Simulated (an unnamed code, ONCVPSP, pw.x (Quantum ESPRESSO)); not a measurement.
Cr: does the ONCV potential hold in the solid?

```json
{"Element": "chromium", "Generator": "ONCVPSP 4.0.1.1 (patched build)", "Type": "optimised norm-conserving Vanderbilt (ONCV)", "Functional": "LDA (Perdew-Wang 92)", "Relativity": "scalar-relativistic", "Frozen core": "[Ne]", "Valence charge": "14", "Reference configuration": "3s2 3p6 3d5 4s0.5 (charge +0.5)", "Partial waves": "3s+4s: rc 1.75 bohr, ncon 5, nbas 8, qcut 5.5 1/bohr, 2 projectors; 3p: rc 1.35 bohr, ncon 4, nbas 8, qcut 8.2 1/bohr, 2 projectors, debl 0.7 Ha; 3d: rc 2.05 bohr, ncon 4, nbas 9, qcut 7.5 1/bohr, 2 projectors, debl 0.9 Ha; f scattering state at 0.04 Ha: rc 1.95 bohr, ncon 4, nbas 9, qcut 6.5 1/bohr, 2 projectors, debl 2 Ha", "Local potential": "polynomial inside 0.90 bohr (lpopt 3, dvloc0 4 Ha)", "Core correction": "polynomial model core, fcfact 0.45"}
```

In the p channel the program set the typed energies aside and used -1.790, 0.250 Ha.

Crystal test: fcc Cr in pw.x 7.5, no spin, 16³ k-points, Fermi–Dirac smearing 0.01 Ry, cutoffs 70/280 Ry. The reference is all-electron LAPW (unnamed code) with the same functional, mesh and smearing; V0 and B0 come from Birch–Murnaghan fits to the pressures at five volumes. Errors are pseudo minus all-electron; Δ is the rms difference of the E(V) curves that follow from these fits, minima aligned, over ±6 % about the mean V0. Mesh and smearing are coarse, so the numbers serve the comparison and aren't converged zero-temperature values; the lattice is a test structure that the element need not adopt. Spin polarisation and strong correlation are left out, which matters for this element.

| V (Å³/atom) | P all-electron (GPa) | P pseudo (GPa) |
| --- | --- | --- |
| 10.641 | 14.48 | 23.53 |
| 10.921 | 6.33 | 14.73 |
| 11.201 | -0.86 | 6.95 |
| 11.481 | -7.19 | 0.70 |
| 11.761 | -12.76 | -5.67 |

All-electron: a0 = 3.548 Å (V0 = 11.17 Å³/atom), B0 = 272.9 GPa.

Pseudopotential: mean pressure error (GPa): +8.05; a0 (Å): 3.583; a0 error (%): +0.98; B0 error (%): -5.6; Δ (meV/atom): 19.3. This is a poor potential for the solid.

**Question.** At the middle volume, how do free energy and pressure move when the wave cutoff is lowered (ecutrho kept at four times it)?

**Answer.**

```csv
cutoff (Ry),shift of F (meV/atom),shift of P (GPa)
32,+8373.5,-405.38
42,+1740.9,-109.70
56,+173.6,-23.47
```

The run at the middle volume (145 k-points, 9 iterations) took about 8.5 s on one core of a shared host (AMD EPYC 9R45 96-Core Processor, 96 threads, 376 GiB, load 34).
